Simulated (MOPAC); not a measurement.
Settings test, MOPAC on NaF

Simulated with MOPAC 23.2.5. This is a test of settings. The cell was built from a prototype and was relaxed with r2SCAN in plane waves (unnamed code). Not every such cell is a known phase. All runs are without spin polarisation.

Space group P6_3/mmc (No. 194), hexagonal; conventional cell a = 3.178 Å, c = 5.568 Å, 12.17 Å³ an atom. Around Na lie 6 F at 2.30 Å; around F lie 6 Na at 2.30 Å.

The base run uses PM7 on a cluster of 72 atoms.

```
PM7 1SCF GRADIENTS AUX(PRECISION=6) THREADS=1
crystal as a cluster of 3x3x2 conventional cells

Na 0.000000 1 0.000000 1 0.000000 1
Na -0.000000 1 0.000000 1 2.783816 1
F 0.000000 1 1.834562 1 1.391908 1
F 1.588777 1 0.917281 1 4.175723 1
Na 0.000000 1 0.000000 1 5.567631 1
Na -0.000000 1 0.000000 1 8.351447 1
F 0.000000 1 1.834562 1 6.959539 1
F 1.588777 1 0.917281 1 9.743354 1
Na -1.588777 1 2.751843 1 0.000000 1
Na -1.588777 1 2.751843 1 2.783816 1
F -1.588777 1 4.586405 1 1.391908 1
F 0.000000 1 3.669124 1 4.175723 1
Na -1.588777 1 2.751843 1 5.567631 1
Na -1.588777 1 2.751843 1 8.351447 1
F -1.588777 1 4.586405 1 6.959539 1
F 0.000000 1 3.669124 1 9.743354 1
Na -3.177554 1 5.503686 1 0.000000 1
Na -3.177554 1 5.503686 1 2.783816 1
F -3.177554 1 7.338247 1 1.391908 1
F -1.588777 1 6.420966 1 4.175723 1
Na -3.177554 1 5.503686 1 5.567631 1
Na -3.177554 1 5.503686 1 8.351447 1
F -3.177554 1 7.338247 1 6.959539 1
[... 35 lines left out ...]
F 4.766331 1 4.586405 1 1.391908 1
F 6.355109 1 3.669124 1 4.175723 1
Na 4.766331 1 2.751843 1 5.567631 1
Na 4.766331 1 2.751843 1 8.351447 1
F 4.766331 1 4.586405 1 6.959539 1
F 6.355109 1 3.669124 1 9.743354 1
Na 3.177554 1 5.503686 1 0.000000 1
Na 3.177554 1 5.503686 1 2.783816 1
F 3.177554 1 7.338247 1 1.391908 1
F 4.766331 1 6.420966 1 4.175723 1
Na 3.177554 1 5.503686 1 5.567631 1
Na 3.177554 1 5.503686 1 8.351447 1
F 3.177554 1 7.338247 1 6.959539 1
F 4.766331 1 6.420966 1 9.743354 1
Tv 9.532663 1 -0.000000 1 0.000000 1
Tv -4.766331 1 8.255528 1 0.000000 1
Tv 0.000000 1 0.000000 1 11.135262 1
```

Command: `mopac run.mop`. It took 3.5 s on 1 thread of Arm Neoverse N1, on a shared host, peak memory 0.028 GiB.

It converged with a gap of 14.50 eV. MOPAC's gap is a Hartree-Fock orbital gap, usually far wider than a measured one, and its energy is the heat of formation.

Each further run moved one setting: method (Hamiltonian); ITRY (limit on SCF cycles); cluster (size of the cluster in conventional cells). Changes are from the base run, which isn't itself converged in every setting; energies of another Hamiltonian, functional, basis or charge aren't compared.

```
                          setting   how it ended  gap change (eV)  energy change (meV/atom)  time (s)
                     method = PM3      converged            -2.22                         –       3.8
                    method = MNDO      converged            -3.36                         –       4.3
                     method = AM1      converged            -0.55                         –       3.7
                 method = PM6-ORG      converged           -10.49                         –       5.2
       ITRY = 3 (poor on purpose)  not converged                –                         –      0.98
cluster = 1x1x1 (poor on purpose)        refused                –                         –      0.07
```

With ITRY = 3 the cycle ended unconverged. With cluster = 1x1x1 nothing was computed: the program stopped at its input check.

The end of the log, shortened, for ITRY = 3:

```
    72       F          4.76633100  *   6.42096600  *   9.74335400  *
    73      Tv          9.53266300  *  -0.00000000  *   0.00000000  *
    74      Tv         -4.76633100  *   8.25552800  *   0.00000000  *
    75      Tv          0.00000000  *   0.00000000  *  11.13526200  *
          THE SCF CALCULATION FAILED.
          UNABLE TO ACHIEVE SELF-CONSISTENCE
 *     Error and normal termination messages reported in this calculation     *
 * THE SCF CALCULATION FAILED.                                                *
 * UNABLE TO ACHIEVE SELF-CONSISTENCE                                         *
 * JOB ENDED NORMALLY                                                         *
 TOTAL JOB TIME:             0.92 SECONDS
 == MOPAC DONE ==
```
